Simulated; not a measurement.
All numbers below come from an electronic-structure code, DFT PBE, scalar-relativistic, plane waves, PAW. Settings: cutoff 420 eV, Γ-centred meshes spaced at most about 0.3 Å⁻¹, and about 0.25 Å⁻¹ or finer for metals (2π included), Gaussian smearing. No spin polarisation.

These are static total energies at zero pressure.

Problem. Which of these relaxed structures of TeAs3F is the lowest in energy?
1. Space group P-6m2 (No. 187), hexagonal, a = 5.867 Å, c = 4.864 Å. Te has 6 As at 2.84 Å and 3 F at 3.39 Å; As has 2 As at 2.53 Å, 2 Te at 2.84 Å, 2 F at 3.10 Å and 2 As at 3.33 Å; F is surrounded by 6 As at 3.10 Å and 3 Te at 3.39 Å (long against the sum of covalent radii).
2. Space group P-6m2 (No. 187), hexagonal, a = 4.304 Å, c = 7.973 Å. Te is surrounded by 2 As at 2.64 Å; around As on a site of symmetry 3m lie 1 Te at 2.64 Å, 4 As at 2.70–2.83 Å and 3 F at 2.83 Å; around As on a site of symmetry -6m2 lie 3 F at 2.48 Å and 6 As at 2.83 Å; around F lie 3 As at 2.48 Å and 6 As at 2.83 Å (long against the sum of covalent radii).
3. Space group Pm-3m (No. 221), cubic, a = 5.338 Å. Around Te lie 6 As at 2.67 Å; As is surrounded by 2 Te at 2.67 Å, 4 F at 3.77 Å and 8 As at 3.77 Å; around F lie 12 As at 3.77 Å (long against the sum of covalent radii).

Solution. 1. The next of these, cell 2, lies 99 meV/atom higher. Cell 1 holds As–As units of three or more atoms (shortest 2.53 Å) (bonds between like non-metal atoms; other contacts aren't counted). All come from invented guesses. The lowest form computed isn't among them: it has space group P4mm (No. 99), 27.9 Å³/atom and lies 6 meV/atom below the best shown.

Weakly bound directions are ill-defined at this level, which has no dispersion term (P-6m2 at 29.0 Å³/atom), and this can change margins and order among such cells. These runs have no spin–orbit coupling, which can matter for Te. Cells relaxed within their symmetry can be saddle points. Some types were kept out of the candidates beforehand, so the set may lack a known form.
